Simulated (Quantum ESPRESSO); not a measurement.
Here is a Quantum ESPRESSO 7.5 calculation.

Contents of pw.in:

```
&CONTROL
  calculation = 'scf'
  prefix = 'pwscf'
  outdir = './tmp'
  pseudo_dir = './pseudo'
  tprnfor = .true.
  tstress = .true.
  disk_io = 'nowf'
/
&SYSTEM
  ibrav = 0
  nat = 2
  ntyp = 2
  ecutwfc = 60
  ecutrho = 440
  nbnd = 16
  occupations = 'smearing'
  smearing = 'fd'
  degauss = 0.00367493
/
&ELECTRONS
  conv_thr = 4d-10
  electron_maxstep = 120
  mixing_beta = 0.5
/
ATOMIC_SPECIES
Al    26.9815 Al.pbe-n-kjpaw_psl.1.0.0.UPF
Ru   101.0700 Ru_ONCV_PBE-1.0.oncvpsp.upf
CELL_PARAMETERS angstrom
   2.8507109300    0.0000000000    0.0000000000
   0.0000000000    2.8507109300    0.0000000000
   0.0000000000    0.0000000000    3.8660285800
ATOMIC_POSITIONS crystal
Al     0.5000000000    0.5000000000    0.5000000000
Ru     0.0000000000    0.0000000000    0.0000000000
K_POINTS automatic
9 9 7 0 0 0
```

Potentials or basis: SSSP 1.3 efficiency PBE.

Run with:

```console
$ OMP_NUM_THREADS=1 pw.x -in pw.in > pw.out
```

Task: Predict the pressure.

Result: -17.2 GPa.

Task: Estimate the band gap on the k mesh.

Result: None (metal or under the smearing width).

Stress tensor (GPa, compression positive):
```
-13.10   0.00   0.00
  0.00 -13.10   0.00
  0.00   0.00 -25.50
```

Caveat: so large a pressure means that the cell lies far from this level's equilibrium, or that cutoff or potentials fall short.

Cost: the PBE single point behind this (2 atoms in its input) took 23 s (wall time) on one thread of Intel Xeon Platinum 8375C (Ice Lake). The host was shared, so the time is rough.
